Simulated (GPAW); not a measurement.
Here is a GPAW 26.7.0 calculation.

Contents of run.py:

```python
import numpy as np
from ase import Atoms
from ase.io import write
from ase.optimize import GPMin
from ase.parallel import parprint
from gpaw import GPAW, PW, setup_paths

setup_paths.insert(0, '.')

atoms = Atoms(['Cu', 'Cu', 'Cu', 'Cu', 'Cu', 'Cu', 'Cu'],
              cell=[[2.5236641021, 0.0, 0.0],
                    [1.261832051, 2.185557223, 0.0],
                    [0.0, 0.0, 27.3633786644]],
              scaled_positions=[[0.0, 0.0, 0.27408896],
                                [0.3333333333, 0.3333333333, 0.34939264],
                                [0.6666666667, 0.6666666667, 0.42469632],
                                [0.0, 0.0, 0.5],
                                [0.3333333333, 0.3333333333, 0.57530368],
                                [0.6666666667, 0.6666666667, 0.65060736],
                                [0.0, 0.0, 0.72591104]],
              pbc=True)
atoms.pbc = (True, True, False)

calc = GPAW(mode=PW(500),
            xc='PBEsol',
            kpts={'size': (16, 16, 1), 'gamma': True},
            occupations={'name': 'fermi-dirac', 'width': 0.1},
            nbands=70,
            convergence={'density': 1e-05, 'energy': 1e-05},
            maxiter=150,
            poissonsolver={'dipolelayer': 'xy'},
            txt='gpaw.txt')
atoms.calc = calc
opt = GPMin(atoms, trajectory='relax.traj', logfile='-')
done = opt.run(fmax=0.02, steps=40)
calc.write('gs.gpw')
write('result.traj', atoms)
parprint('Converged:', done)
parprint('Cell:', atoms.cell.cellpar().round(4))
parprint('Volume:', round(atoms.get_volume(), 4))
parprint(atoms.get_scaled_positions().round(5))

v = calc.get_electrostatic_potential().mean(axis=(0, 1))
z = np.arange(len(v)) * atoms.cell[2, 2] / len(v)
ef = calc.get_fermi_level()
np.savetxt('planar.dat', np.c_[z, v], fmt='%.4f')
below, above = np.interp([1.5, atoms.cell[2, 2] - 1.5], z, v) - ef
parprint(f'Work functions: bottom {below:.4f} eV, top {above:.4f} eV')
parprint('Dipole moment:', *calc.get_dipole_moment().round(5), 'e A')
```

Potentials or basis: PAW data sets generated in the run's folder for this functional, pw.

Launch:

```bash
$ gpaw-setup -f PBEsol Cu
$ OMP_NUM_THREADS=1 mpirun -n 4 gpaw python run.py
```

Question: What does it give for the energy gained by relaxing?

Answer: 0.1 meV/atom.

Question: Estimate the band gap on the k mesh.

Answer: None (metal or under the smearing width).

Step by step:
```tsv
step	energy change (eV)	largest force (eV/Å)
1	0.0000	0.0421
2	-0.0002	0.0501
3	-0.0005	0.0026
```

Caveat: the cutoff is short for stress and forces, so pressures can be off by a GPa or more; the real-space grid changes only in steps as the cell moves.

Cost: the PBEsol relaxation behind this (7 atoms in its input) took 7.7 min of wall time on 4 MPI ranks of AMD EPYC 7R43 (Zen 3). The host was shared with other jobs, which can slow a run.
